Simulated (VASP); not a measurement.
# Si2HC2 in VASP: a series of runs, part 2 of 2

VASP 6.6.1. Earlier steps stand in the parts before.

## (4) Single point, LDA

File INCAR:

```
SYSTEM = Si2HC2
PREC = Accurate
ENCUT = 450
EDIFF = 1E-6
ISMEAR = 0
SIGMA = 0.05
LREAL = .FALSE.
LASPH = .TRUE.
NELM = 100
ALGO = Normal
ISIF = 2
LWAVE = .FALSE.
LCHARG = .FALSE.
GGA = CA
NBANDS = 28
```

File KPOINTS:

```
Automatic mesh
0
G
  8 8 1
  0 0 0
```

File POSCAR:

```
Si2HC2
1.0
    3.0800000000      0.0000000000      0.0000000000
   -1.5400000000      2.6673580000      0.0000000000
    0.0000000000      0.0000000000     23.7900000000
C Si H
4 4 2
Direct
    0.0000000000      0.0000000000      0.3222440000
    0.3333330000      0.6666670000      0.4256450000
    0.6666670000      0.3333330000      0.5311100000
    0.3333330000      0.6666670000      0.6360420000
    0.3333330000      0.6666670000      0.3467140000
    0.6666670000      0.3333330000      0.4519150000
    0.3333330000      0.6666670000      0.5570630000
    0.0000000000      0.0000000000      0.6616090000
    0.0000000000      0.0000000000      0.7189641744
    0.0000000000      0.0000000000      0.2755510000
```

Potentials or basis: VASP PAW LDA potentials, release 64 (C, Si, H).

Run with:

```
> cat potpaw_LDA.64/C/POTCAR potpaw_LDA.64/Si/POTCAR potpaw_LDA.64/H/POTCAR > POTCAR
> mpirun -np 1 vasp_std > vasp.out
```

OUTCAR:

```text
SYSTEM = Si2HC2
   PREC = Accurate
   ENCUT = 450
   EDIFF = 1E-6
   ISMEAR = 0
   LREAL = .FALSE.
   LASPH = .TRUE.
   NELM = 100
   ISIF = 2
   GGA = CA

 ion  position               nearest neighbor table
   1  0.000  0.000  0.322-  10 1.11   5 1.87   5 1.87   5 1.87
   2  0.333  0.667  0.426-   5 1.88   6 1.88   6 1.88   6 1.88
   3  0.667  0.333  0.531-   7 1.88   7 1.88   7 1.88   6 1.88
   4  0.333  0.667  0.636-   7 1.88   8 1.88   8 1.88   8 1.88
   5  0.333  0.667  0.347-   1 1.87   1 1.87   1 1.87   2 1.88   6 3.07   6 3.07   6 3.07
   6  0.667  0.333  0.452-   3 1.88   2 1.88   2 1.88   2 1.88   7 3.07   7 3.07   7 3.07   5 3.07
                             5 3.07   5 3.07
   7  0.333  0.667  0.557-   4 1.88   3 1.88   3 1.88   3 1.88   8 3.06   8 3.06   8 3.06   6 3.07
                             6 3.07   6 3.07
   8  0.000  0.000  0.662-   9 1.36   4 1.88   4 1.88   4 1.88   7 3.06   7 3.06   7 3.06
   9  0.000  0.000  0.719-   8 1.36
  10  0.000  0.000  0.276-   1 1.11

  LATTYP: Found a hexagonal cell.
 ALAT       =     3.0800000000
 C/A-ratio  =     7.7240259740

  Lattice vectors:

 A1 = (   3.0800000000,   0.0000000000,   0.0000000000)
[... 191 lines left out ...]
      3     -12.8492      2.00000
      4     -11.6694      2.00000
      5      -7.5999      2.00000
      6      -6.2788      2.00000
[... 299 lines left out ...]
     27       9.2723      0.00000
     28      10.0858      0.00000

------------------------ aborting loop because EDIFF is reached ----------------------------------------

  FORCE on cell =-STRESS in cart. coord.  units (eV):
  Direction    XX          YY          ZZ          XY          YZ          ZX
  --------------------------------------------------------------------------------------
  -------------------------------------------------------------------------------------
  Total       -1.5161377     -1.5161375      4.0097758      0.0000000      0.0000000      0.0000000
  in kB      -12.4286161    -12.4286138     32.8703407      0.0000000      0.0000000      0.0000000
  external PRESSURE =       2.6710370 kB  Pullay stress =       0.0000000 kB

 VOLUME and BASIS-vectors are now :
 -----------------------------------------------------------------------------
  energy-cutoff  :      450.00
  volume of cell :      195.45
      direct lattice vectors                 reciprocal lattice vectors
     3.080000000  0.000000000  0.000000000     0.324675325  0.187451403  0.000000000
    -1.540000000  2.667358000  0.000000000     0.000000000  0.374902806  0.000000000
     0.000000000  0.000000000 23.790000000     0.000000000  0.000000000  0.042034468

 POSITION                                       TOTAL-FORCE (eV/Angst)
 -----------------------------------------------------------------------------------
      0.00000      0.00000      7.66618        -0.000000     -0.000000     -0.003690
     -0.00000      1.77824     10.12609        -0.000000      0.000000     -0.012231
      1.54000      0.88912     12.63511        -0.000000      0.000000     -0.009442
     -0.00000      1.77824     15.13144         0.000000     -0.000000     -0.068750
     -0.00000      1.77824      8.24833        -0.000000     -0.000000      0.011557
      1.54000      0.88912     10.75106        -0.000000     -0.000000      0.013441
     -0.00000      1.77824     13.25253         0.000000     -0.000000      0.018648
      0.00000      0.00000     15.73968        -0.000000     -0.000000     -3.019061
      0.00000      0.00000     17.10416        -0.000000     -0.000000      3.071885
      0.00000      0.00000      6.55536        -0.000000     -0.000000     -0.002356
 -----------------------------------------------------------------------------------
    total drift:                                0.000482     -0.000279      0.000132

  FREE ENERGIE OF THE ION-ELECTRON SYSTEM (eV)
  ---------------------------------------------------
  free  energy   TOTEN  =       -73.1896829473 eV

  energy  without entropy=      -73.1896829473  energy(sigma->0) =      -73.18968295
```

OSZICAR:

```text
N       E                     dE             d eps       ncg     rms          rms(c)
DAV:   1     0.146494771959E+03    0.14649E+03   -0.12757E+04   560   0.884E+02
DAV:   2    -0.636697956774E+02   -0.21016E+03   -0.20048E+03   800   0.200E+02
DAV:   3    -0.819207351031E+02   -0.18251E+02   -0.18063E+02   660   0.590E+01
[... 16 lines left out ...]
DAV:  20    -0.731896564789E+02   -0.24849E-04   -0.99826E-07   612   0.455E-03    0.141E-03
DAV:  21    -0.731896768331E+02   -0.20354E-04   -0.12595E-06   548   0.307E-03    0.637E-04
DAV:  22    -0.731896808466E+02   -0.40136E-05   -0.15678E-07   536   0.148E-03    0.283E-04
DAV:  23    -0.731896823229E+02   -0.14763E-05   -0.43334E-08   520   0.815E-04    0.138E-04
DAV:  24    -0.731896829473E+02   -0.62439E-06   -0.18719E-08   516   0.479E-04
   1 F= -.73189683E+02 E0= -.73189683E+02  d E =-.176596E-12
```

stdout:

```text
POSCAR found type information on POSCAR C SiH
 POSCAR found :  3 types and      10 ions
 scaLAPACK will be used
 LDA part: xc-table for (Slater(with rela. corr.)+CA(PZ))
 , standard interpolation
 POSCAR, INCAR and KPOINTS ok, starting setup
 FFT: planning ... GRIDC
 FFT: planning ... GRID_SOFT
 FFT: planning ... GRID
 WAVECAR not read
 entering main loop
```

Run time: 46 s. Hardware: 1 thread of Intel Xeon Platinum 8375C at 2.90GHz (Ice Lake), shared host; peak memory 0.24 GiB.

What came out:

| Item | Value |
| --- | --- |
| Free energy | -73.1897 eV |
| Largest force | 3.072 eV/Å |
| Band gap on the k mesh | 2.47 eV, indirect (least direct gap 3.62 eV) |

Forces in eV/Å, atoms in the order of the input:
```
C    0.000  0.000 -0.004
C    0.000  0.000 -0.012
C    0.000  0.000 -0.009
C    0.000  0.000 -0.069
Si   0.000  0.000  0.012
Si   0.000  0.000  0.013
Si   0.000  0.000  0.019
Si   0.000  0.000 -3.019
H    0.000  0.000  3.072
H    0.000  0.000 -0.002
```

Caveat: the cutoff is under 1.25 times the usual one of these potentials, so pressure, stress and relaxed cells hold a basis-set (Pulay) error.

## (5) Single point, LDA

File INCAR:

```
SYSTEM = Si2HC2
  PREC = Accurate
  ENCUT = 450
  EDIFF = 1E-7
  ISMEAR = 0
  SIGMA = 0.05
  LREAL = .False.
  LASPH = .True.
  NELM = 80
  ALGO = Normal
  ISIF = 2
  LWAVE = .False.
  LCHARG = .True.
  GGA = CA
  LELF = .True.
  LVHAR = .True.
  LVACPOTAV = .True.
  NBANDS = 28
```

File KPOINTS:

```
Automatic mesh
0
Gamma
  8 8 1
  0 0 0
```

POSCAR: that of step 4 with these lines changed.

```diff
@@ -16,3 +16,3 @@
     0.0000000000      0.0000000000      0.6616090000
-    0.0000000000      0.0000000000      0.7189641744
+    0.0000000000      0.0000000000      0.7219065872
     0.0000000000      0.0000000000      0.2755510000
```

Run with:

```
> cat potpaw_LDA.64/C/POTCAR potpaw_LDA.64/Si/POTCAR potpaw_LDA.64/H/POTCAR > POTCAR
> mpirun -np 1 vasp_std > vasp.out
```

Run time: 55 s. Hardware: 1 thread of Intel Xeon Platinum 8375C at 2.90GHz (Ice Lake), shared host; peak memory 0.25 GiB.

Results (log left out):

| Item | Value |
| --- | --- |
| Free energy | -73.3398 eV |
| Largest force | 1.305 eV/Å |
| Band gap on the k mesh | 2.47 eV, indirect (least direct gap 3.64 eV) |

Forces in eV/Å, atoms in the order of the input:
```
C    0.000  0.000 -0.001
C    0.000  0.000 -0.008
C    0.000  0.000 -0.005
C    0.000  0.000 -0.034
Si   0.000  0.000  0.006
Si   0.000  0.000  0.009
Si   0.000  0.000  0.009
Si   0.000  0.000 -1.280
H    0.000  0.000  1.305
H    0.000  0.000 -0.002
```

Levels at points of the mesh, in eV from the valence-band top:
```tsv
k point	band 14	band 15	band 16	band 17	band 18	band 19	band 20	band 21
(0.00, 0.00, 0.00)	-0.33	-0.33	0.00	0.00	3.64	4.97	5.21	5.54
(0.50, 0.00, 0.00)	-2.37	-1.83	-1.75	-1.22	2.47	2.59	4.23	4.96
```

Caveat: the cutoff is under 1.25 times the usual one of these potentials, so pressure, stress and relaxed cells hold a basis-set (Pulay) error.

## (6) Single point, LDA

File INCAR:

```
  PREC = Accurate
  ENCUT = 450
  EDIFF = 1E-6
  ISMEAR = 0
  SIGMA = 0.05
  LREAL = F
  LASPH = T
  NELM = 80
  ALGO = Normal
  ISIF = 2
  LWAVE = F
  LCHARG = T
  LELF = T
  LVHAR = T
  LVACPOTAV = T
  NBANDS = 28
```

File KPOINTS:

```
regular mesh
0
Gamma
  8 8 1
```

POSCAR: that of step 5 with these lines changed.

```diff
@@ -16,3 +16,3 @@
     0.0000000000      0.0000000000      0.6616090000
-    0.0000000000      0.0000000000      0.7219065872
+    0.0000000000      0.0000000000      0.7248490000
     0.0000000000      0.0000000000      0.2755510000
```

Potentials or basis: VASP PAW LDA potentials, release 64 (C, Si, H).

Run with:

```
> cat potpaw_LDA.64/C/POTCAR potpaw_LDA.64/Si/POTCAR potpaw_LDA.64/H/POTCAR > POTCAR
> mpirun -np 1 vasp_std > vasp.out
```

Wall time 53 s (1 thread of Intel Xeon Platinum 8375C at 2.90GHz (Ice Lake), shared host); peak memory 0.24 GiB.

The run converged. Its results:

| Property | Result |
| --- | --- |
| Free energy | -73.3831 eV |
| Largest force | 0.004 eV/Å |
| Band gap on the k mesh | 2.48 eV, indirect (least direct gap 3.67 eV) |

Forces in eV/Å, atoms in the order of the input:
```
C    0.000  0.000  0.001
C    0.000  0.000 -0.003
C    0.000  0.000 -0.001
C    0.000  0.000  0.001
Si   0.000  0.000  0.001
Si   0.000  0.000  0.004
Si   0.000  0.000  0.000
Si   0.000  0.000 -0.001
H    0.000  0.000 -0.001
H    0.000  0.000 -0.001
```

Levels at points of the mesh, in eV from the valence-band top:
```tsv
k point	band 15	band 16	band 17	band 18	band 19	band 20
(0.00, 0.00, 0.00)	-0.33	0.00	0.00	3.67	5.01	5.21
(0.50, 0.00, 0.00)	-1.83	-1.69	-1.22	2.48	2.60	4.24
```

Caveat: the cutoff is under 1.25 times the usual one of these potentials, so pressure, stress and relaxed cells hold a basis-set (Pulay) error.
